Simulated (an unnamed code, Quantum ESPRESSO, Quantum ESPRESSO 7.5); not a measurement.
# Thickness dependence of honeycomb ZnS

Wanted: polarisability and band edges of honeycomb ZnS, layer by layer.

Calculated with Quantum ESPRESSO 7.5; plane-wave DFT, LDA, GBRV ultrasoft pseudopotentials (geometry by the unnamed code with PAW datasets; geometry under PBE and PBE-D3(BJ)).

**1. The structure**

The cell holds 2 atoms: 1 S and 1 Zn. Cell: a = 3.890 Å, b = 3.890 Å, c = 17.000 Å, α = 90.0°, β = 90.0°, γ = 120.0°. It derives from ZnS. Vacuum lies along c.

This sheet is a model structure: its symmetry is held, and its stability is not tested here.

**2. Geometry from the unnamed code, 1 layer**

The geometry comes first, from a plane-wave PAW code, so that the later runs on this slab share one structure.

File input.yaml:

```yaml
crystal:
  lattice:
    - [3.89, 0.0, 0.0]
    - [-1.945, 3.3688388207, 0.0]
    - [0.0, 0.0, 17.0]
  atoms:
    - { symbol: S, position: [0.6666666667, 0.3333333333, 0.5] }
    - { symbol: Zn, position: [0.3333333333, 0.6666666667, 0.5] }
kpoints:
  mp_grid: { grid: [6, 6, 1] }
hamiltonian:
  xc: pbe
scf:
  occupations: { method: fermi_dirac, width: 0.05 }
  convergence: { dr2_threshold: 1.0e-08 }
efield:
  axis: 3
  dipole_correction: true
  ramp_position: 0.97
  ramp_width: 0.04
relax:
  f_tol: 0.01
  cell: { fix: [c, alpha, beta] }
output:
  write_potential: true
  write_density: true
  volumetric_format: npy
```

Launch:

```
> dft run input.yaml --threads 2 --pin off --max-ram 4096MiB --backend cpu --events-out ev --progress --plain --runs-dir out
```

Numbers of over 12 decimals in the logs are rounded to 6 here.

What it wrote:

```text
Warning: relax.cell: scf.convergence.dr2_threshold = 1e-8 eV is looser than the 2e-10 eV advised for a relaxation that steers and ends on the stress (1e-10 eV for each atom of the cell: 2). What an SCF threshold leaves in a stress goes as its square root, and in the free energy as the threshold itself, and one threshold admits the most on a small cell: [figures from the program's tests cut] Set scf.convergence.dr2_threshold to 2e-10 eV or tighter. The threshold is an SCF's pass mark: one that does not reach it within its budget of iterations ends unconverged, or closes short of it on a stop that the run arms, and scf.convergence.dr2_threshold's page says what that costs each kind of run
Engine: dft, aarch64-unknown-linux-gnu
Pseudopotentials: kind: paw
Pseudopotential: S, paw, valence charge 6, recommended cutoff 420 eV (normal), S.paw
Pseudopotential: Zn, paw, valence charge 12, recommended cutoff 420 eV (normal), Zn.paw
Functional definition: PBE
  parameter kappa = 0.804
  parameter beta = 0.066725
  exchange = pbe_x(kappa = kappa, mu = beta*pi^2/3)
  correlation = pbe_c(beta = beta)
Crystal: 2 atoms, lattice volume = 222.781 Å³
Basis set: ecut = 420 eV, 4401 PW (Γ), exchange–correlation on 54×54×240 points (8 copies of the dense FFT grid, shifted against one another)
Bands: 13, of which v1, the nominal top of the filled ones, is band 9 counted from 1 (8 counted from 0)
Symmetry: 6 space group operations
k-points: 7 of 36 (time reversal used)
Non-local potential: S, projectors of the file, l = 0: 2, l = 1: 2, l = 2: 2
Non-local potential: Zn, projectors of the file, l = 0: 2, l = 1: 2, l = 2: 3, l = 3: 1
PAW form: soft (Blöchl's): semilocal exchange-correlation on the pseudo side does not see the compensation charge
PAW one-centre angular grid: S, 110 points (default); XC on 64 Gauss nodes
PAW one-centre angular grid: Zn, 590 points (default); XC on 64 Gauss nodes
Initial density: superposition of atomic densities (neutral atoms: chi_scale 0, normalization atom), corrected by the library's trained network
Initial wavefunctions: pseudopotential atomic-orbital guess
Functional: x = pbe(κ = 0.804, μ = 0.219515), c = pbe(β = 0.066725)
SCF iter   1: F=—  HF=-4222.275228 eV  |F-HF|=—  |Δ(HF+E_count)|=         —  Δρ=9.12e-4  dr2=1.96e-3  ethr=1.77e-3  p=-0.000 e·Å  D=-4.44e-5 V/Å  ΔV_dip=0.00 eV  dr2_dipole=3.21e-9  V_vac-E_F(+/−)=4.82/4.82 eV  ⟨swp⟩=6.6  Hψ=633  notcnv=0
efield: sawtooth ramp at fractional position 0.9700 (set: `efield.ramp_position`, or a place that a band, a saddle search or an elastic batch's reference lends), width 0.0400; the density the first Hamiltonian is built on has a dipole p = -0.000 e·Å; the dipole correction subtracts the counter field D = -4.44e-5 V/Å, which shifts the + side's vacuum level by +0.00 eV against the − side's; the planar-averaged density in the ramp window peaks in size at 5.7e-6 e/Å³
preconditioner: auto → none  [insulator: Δε(μ)=2.526 eV  Ē_g=11.162 eV  σ=0.050 eV  W_gap=1.00  n_scr=8 (ndim 8)  ℏωp=10.6 eV  f_vac=0.749  D(μ)=0.00/eV (n_scr^D=0)  ε∞_Penn≈1.9]
SCF iter   2: F=—  HF=-4222.277527 eV  |F-HF|=—  |Δ(HF+E_count)|=   2.30e-3  Δρ=4.07e-4  dr2=2.84e-4  ethr=1.09e-5  p=-0.000 e·Å  D=-8.23e-6 V/Å  ΔV_dip=0.00 eV  dr2_dipole=3.25e-10  V_vac-E_F(+/−)=4.80/4.80 eV  ⟨swp⟩=2.3  Hψ=244  notcnv=0
SCF iter   3: F=—  HF=-4222.278159 eV  |F-HF|=—  |Δ(HF+E_count)|=   6.32e-4  Δρ=2.72e-4  dr2=1.09e-4  ethr=1.58e-6  p=-0.000 e·Å  D=-2.00e-5 V/Å  ΔV_dip=0.00 eV  dr2_dipole=1.10e-9  V_vac-E_F(+/−)=4.79/4.79 eV  ⟨swp⟩=2.0  Hψ=174  notcnv=0
SCF iter   4: F=—  HF=-4222.278308 eV  |F-HF|=—  |Δ(HF+E_count)|=   1.49e-4  Δρ=6.07e-5  dr2=7.72e-6  ethr=6.08e-7  p=-0.000 e·Å  D=-2.70e-6 V/Å  ΔV_dip=0.00 eV  dr2_dipole=3.43e-11  V_vac-E_F(+/−)=4.77/4.77 eV  ⟨swp⟩=2.0  Hψ=169  notcnv=0
SCF iter   5: F=—  HF=-4222.278350 eV  |F-HF|=—  |Δ(HF+E_count)|=   4.25e-5  Δρ=2.35e-5  dr2=2.20e-6  ethr=4.29e-8  p=-0.000 e·Å  D=-8.31e-6 V/Å  ΔV_dip=0.00 eV  dr2_dipole=1.77e-10  V_vac-E_F(+/−)=4.76/4.76 eV  ⟨swp⟩=2.0  Hψ=161  notcnv=0
SCF iter   6: F=—  HF=-4222.278353 eV  |F-HF|=—  |Δ(HF+E_count)|=   2.16e-6  Δρ=3.95e-6  dr2=1.81e-8  ethr=1.22e-8  p=-0.000 e·Å  D=-1.19e-6 V/Å  ΔV_dip=0.00 eV  dr2_dipole=3.94e-11  V_vac-E_F(+/−)=4.76/4.76 eV  ⟨swp⟩=2.0  Hψ=142  notcnv=0
SCF iter   7: F=-4222.278353 eV  HF=-4222.278353 eV  |F-HF|=1.75e-9  |Δ(HF+E_count)|=   4.36e-8  Δρ=8.12e-7  dr2=3.10e-9  ethr=5.56e-11  p=-0.000 e·Å  D=-9.39e-6 V/Å  ΔV_dip=0.00 eV  dr2_dipole=2.92e-10  V_vac-E_F(+/−)=4.76/4.76 eV  ⟨swp⟩=8.9  Hψ=570  notcnv=0
SCF 1 converged in 7 iterations: F = -4222.278353 eV  dr2 = 3.10e-9
  greatest PAW one-centre occupation: 0.986 electrons in one spin orbital (limit 2), on the Zn atom at site 1 (counted from 0), in its partial waves of l = 2
relax step   1: F+E_penalty+E_count = -4222.27835261 eV  Δ(F+E_penalty+E_count) = +0.000e0 eV  max|allowed force component| = 2.108e-5 eV/Å  Δτ_max = 0.0000 Å  P = -0.034 GPa  Ω = 222.781 Å³  fix = [c, alpha, beta]  reactions: c -0.000 GPa  (7 SCF iters, accepted)
Crystal: 2 atoms, lattice volume = 222.576 Å³
Initial density: handed on by an earlier stage of this run
Initial wavefunctions: those handed on with the density
iter 1 solved again at ethr=9.90e-9 eV; its pass at ethr=3.10e-3 eV (dr2=1.78e-6 eV) is discarded
SCF iter   1: F=—  HF=-4222.278418 eV  |F-HF|=—  |Δ(HF+E_count)|=         —  Δρ=3.68e-5  dr2=2.86e-6  ethr=9.90e-9  p=-0.000 e·Å  D=-9.40e-6 V/Å  ΔV_dip=0.00 eV  dr2_dipole=3.72e-10  V_vac-E_F(+/−)=4.76/4.76 eV  ⟨swp⟩=4.0  Hψ=694  notcnv=0
efield: sawtooth ramp at fractional position 0.9700 (set: `efield.ramp_position`, or a place that a band, a saddle search or an elastic batch's reference lends), width 0.0400; the density the first Hamiltonian is built on has a dipole p = -0.000 e·Å; the dipole correction subtracts the counter field D = -9.40e-6 V/Å, which shifts the + side's vacuum level by +0.00 eV against the − side's; the planar-averaged density in the ramp window peaks in size at 4.3e-6 e/Å³
preconditioner: auto → none  [insulator: Δε(μ)=2.544 eV  Ē_g=11.198 eV  σ=0.050 eV  W_gap=1.00  n_scr=8 (ndim 8)  ℏωp=10.6 eV  f_vac=0.746  D(μ)=0.00/eV (n_scr^D=0)  ε∞_Penn≈1.9]
SCF iter   2: F=—  HF=-4222.278418 eV  |F-HF|=—  |Δ(HF+E_count)|=   5.16e-7  Δρ=1.15e-5  dr2=3.41e-7  ethr=9.90e-9  p=0.000 e·Å  D=2.90e-6 V/Å  ΔV_dip=-0.00 eV  dr2_dipole=2.43e-10  V_vac-E_F(+/−)=4.76/4.76 eV  ⟨swp⟩=2.0  Hψ=154  notcnv=0
SCF iter   3: F=—  HF=-4222.278418 eV  |F-HF|=—  |Δ(HF+E_count)|=   1.49e-7  Δρ=9.76e-6  dr2=1.14e-7  ethr=1.90e-9  p=-0.000 e·Å  D=-5.33e-6 V/Å  ΔV_dip=0.00 eV  dr2_dipole=6.58e-11  V_vac-E_F(+/−)=4.76/4.76 eV  ⟨swp⟩=2.0  Hψ=148  notcnv=0
SCF iter   4: F=—  HF=-4222.278418 eV  |F-HF|=—  |Δ(HF+E_count)|=   2.35e-8  Δρ=2.82e-6  dr2=2.34e-8  ethr=6.35e-10  p=-0.000 e·Å  D=-1.56e-6 V/Å  ΔV_dip=0.00 eV  dr2_dipole=6.19e-12  V_vac-E_F(+/−)=4.76/4.76 eV  ⟨swp⟩=2.0  Hψ=126  notcnv=0
SCF iter   5: F=-4222.278418 eV  HF=-4222.278418 eV  |F-HF|=3.62e-10  |Δ(HF+E_count)|=   6.74e-9  Δρ=6.72e-7  dr2=1.08e-9  ethr=5.56e-11  p=-0.000 e·Å  D=-2.93e-6 V/Å  ΔV_dip=0.00 eV  dr2_dipole=1.69e-12  V_vac-E_F(+/−)=4.76/4.76 eV  ⟨swp⟩=8.0  Hψ=546  notcnv=0
SCF 2 converged in 5 iterations: F = -4222.278418 eV  dr2 = 1.08e-9
relax step   2: F+E_penalty+E_count = -4222.27841785 eV  Δ(F+E_penalty+E_count) = -6.524e-5 eV  max|allowed force component| = 5.417e-7 eV/Å  Δτ_max = 0.0000 Å  P = -0.018 GPa  Ω = 222.576 Å³  energy of the carried Pulay correction = +1.480e-5 eV  fix = [c, alpha, beta]  reactions: c -0.000 GPa  (5 SCF iters, accepted)
Initial wavefunctions: pseudopotential atomic-orbital guess (no wavefunctions were taken with the density)
iter 1 solved again at ethr=9.75e-7 eV; its pass at ethr=3.10e-3 eV (dr2=1.76e-4 eV) is discarded
SCF iter   1: F=—  HF=-4222.278400 eV  |F-HF|=—  |Δ(HF+E_count)|=         —  Δρ=1.18e-6  dr2=3.27e-9  ethr=9.75e-7  p=-0.000 e·Å  D=-2.93e-6 V/Å  ΔV_dip=0.00 eV  dr2_dipole=1.29e-12  V_vac-E_F(+/−)=4.76/4.76 eV  ⟨swp⟩=3.0  Hψ=872  notcnv=0
efield: sawtooth ramp at fractional position 0.9700 (set: `efield.ramp_position`, or a place that a band, a saddle search or an elastic batch's reference lends), width 0.0400; the density the first Hamiltonian is built on has a dipole p = -0.000 e·Å; the dipole correction subtracts the counter field D = -2.93e-6 V/Å, which shifts the + side's vacuum level by +0.00 eV against the − side's; the planar-averaged density in the ramp window peaks in size at 4.3e-6 e/Å³
eigensolver tolerance schedule: the retry pair's looser diagonalisation over-reported the residual by 53704.90 of it (diagonalisation noise at an unbounded share of the residual, at the tolerance the schedule requests for it); recorded, not acted on — ethr = c·dr2/N_el stays at c = 1.0e-1
preconditioner: auto → none  [insulator: Δε(μ)=2.543 eV  Ē_g=11.198 eV  σ=0.050 eV  W_gap=1.00  n_scr=8 (ndim 8)  ℏωp=10.6 eV  f_vac=0.746  D(μ)=0.00/eV (n_scr^D=0)  ε∞_Penn≈1.9]
SCF iter   2: F=—  HF=-4222.278410 eV  |F-HF|=—  |Δ(HF+E_count)|=   1.01e-5  Δρ=1.36e-6  dr2=2.46e-9  ethr=1.82e-11  p=-0.000 e·Å  D=-2.21e-6 V/Å  ΔV_dip=0.00 eV  dr2_dipole=5.09e-13  V_vac-E_F(+/−)=4.76/4.76 eV  ⟨swp⟩=12.7  Hψ=767  notcnv=0
SCF iter   3: F=-4222.278410 eV  HF=-4222.278410 eV  |F-HF|=2.27e-11  |Δ(HF+E_count)|=  6.27e-10  Δρ=4.68e-7  dr2=2.66e-10  ethr=1.37e-11  p=-0.000 e·Å  D=-2.53e-6 V/Å  ΔV_dip=0.00 eV  dr2_dipole=3.99e-14  V_vac-E_F(+/−)=4.76/4.76 eV  ⟨swp⟩=5.7  Hψ=528  notcnv=0
SCF 3 converged in 3 iterations: F = -4222.278410 eV  dr2 = 2.66e-10
relax step   3: F+E_penalty+E_count = -4222.27840963 eV  Δ(F+E_penalty+E_count) = +8.215e-6 eV  max|allowed force component| = 1.836e-6 eV/Å  Δτ_max = 0.0000 Å  P = -0.018 GPa  Ω = 222.576 Å³  fix = [c, alpha, beta]  reactions: c -0.000 GPa  stress off target by 2.73e-2 GPa on what of the cell is left free  SCF on the basis re-selected at this cell (its energy is not comparable with the rows above)  (3 SCF iters)
basis re-selected at this cell: Δ(F+E_penalty+E_count) = +8.215e-6 eV, ΔP = -0.000 GPa vs the last step (what re-selecting the basis moved, of the pressure what is left beyond the Pulay correction that the steps carried, after the strain that the cell walked since its last selection, with what the two solves' SCF thresholds leave and, on support functions, any second-order correction that the steps lacked; it is no m [...]
SCF converged after 3 iterations
Free energy (F): -4222.278410 eV
Harris-Foulkes:  -4222.278410 eV  (|F-HF|=2.27e-11)
Internal energy: -4222.278410 eV  (E = F + TS)
E sigma→0 (E₀):  -4222.278410 eV
Fermi energy:    -2.745300 eV
Dipole field:    D = -0.000002 V/Å  (p = -0.000003 e·Å, saw-weighted, corrected)
Work function:   Φ+ = 4.7584 eV   Φ− = 4.7583 eV
Levels:          The Fermi level and band energies are counted from a zero that moves with the ramp; work functions are not
--- Per-component energies (eV) ---
  E_band       = -163.973050
  E_kinetic    = 237.240533
  E_local      = -7089.016185  (includes V_loc(G=0)·N_el)
  E_nonlocal   = 642.045902
  E_hartree    = 3292.759206
  E_xc         = -233.642171
  E_vxc        = -138.404445  (∫ρ·V_xc dr)
  E_paw        = -2427.941770  (= ΣΔE_a)
  E_vpaw       = -401.357019  (= ΣTr[D̂ρ^β])
  E_aug_tail   = -0.000360  (compensation charges beyond the density's cutoff)
  E_efield     = 0.000000  (sawtooth field / dipole correction)
  E_vefield    = 0.000007  (∫n·V_field dr)
  E_ewald      = 1356.276436
  E_smearing   = -0.000000  (= −TS)
  E_closure    = 0.000000  (closes the sum)
  Σ components = -4222.278410   (vs F -4222.278410, Δ=0.00e0)
--- Forces (eV/Å), atoms counted from 1 ---
  atom   1  S      0.00000000     0.00000000     0.00000174
  atom   2  Zn    -0.00000000    -0.00000000    -0.00000193
  max |Σ_I F_I| component: 1.91e-7 eV/Å
--- Stress (GPa, compression-positive) ---
       -0.027289       0.000000       0.000000
        0.000000      -0.027289      -0.000000
        0.000000      -0.000000      -0.000036
  P = ⅓ Tr σ = -0.0182 GPa (-0.182 kbar)
--- Band table (eV; the first three rows and the last of 7) ---
  k-point 0: bands = [... 5 lower, -9.5531, -5.5995, -4.0392, -4.0392, -1.4960, 1.4663, 1.6158, 2.4490]
  k-point 1: bands = [... 5 lower, -9.5404, -5.4732, -5.3293, -4.4693, -0.3365, 1.7301, 1.8169, 2.6926]
  k-point 2: bands = [... 5 lower, -9.5108, -7.3290, -5.2053, -4.6998, 0.1854, 1.2561, 2.5773, 3.6428]
  k-point 6: bands = [... 5 lower, -9.2756, -7.9898, -7.0196, -4.1213, 0.8578, 2.4536, 3.6215, 4.6359]
--- Relaxed structure (2 steps of the walk, 2 accepted, 1 SCFs on fresh bases) ---
  F+E_penalty+E_count = -4222.27840963 eV   max|allowed force component| = 1.836e-6 eV/Å   (the final SCF, on the basis selected at the relaxed cell)
  cell:  # Å, volume = 222.5759 Å³
    - [3.888206, 0, 0]
    - [-1.944103, 3.367285, 0]
    - [0, 0, 17.0]
  atoms:
    - { symbol: S, position: [0.666667, 0.333333, 0.500000] }
    - { symbol: Zn, position: [0.333333, 0.666667, 0.500000] }
```

Elapsed: 2.9 s, on 2 threads of Arm Neoverse V2, shared host; peak memory 0.39 GiB.

Little changed from the start: no atom moved by 0.005 Å and no cell edge by 0.1 %.

This step gave:

```
free energy                                                      : -4222.2784 eV
Fermi energy                                                     : -2.745 eV
gap by band count                                                : 2.543 eV
symmetry operations                                              : 6
dipole along the normal                                          : -2.80e-6 e·Å
vacuum level at the upper face over a Fermi level inside the gap : 4.758 eV
vacuum level at the lower face over a Fermi level inside the gap : 4.758 eV
```

(Part 1 of 7 ends here.)

[Logs are printed without paths, hosts, clocks, repeated set-up lines and the standing remarks that a program may print on its own settings, such as how far it seeks lower states.]

[Hosts, paths, dates, database ids (printed as entryN), source tags and the programs' standing remarks are cut or masked in the printed files.]

[Maps of the electrostatic potential energy from the unnamed code leave out the sawtooth potential of an applied field or a dipole correction, so their vacuum need not be flat; planar profiles and work functions include it.]
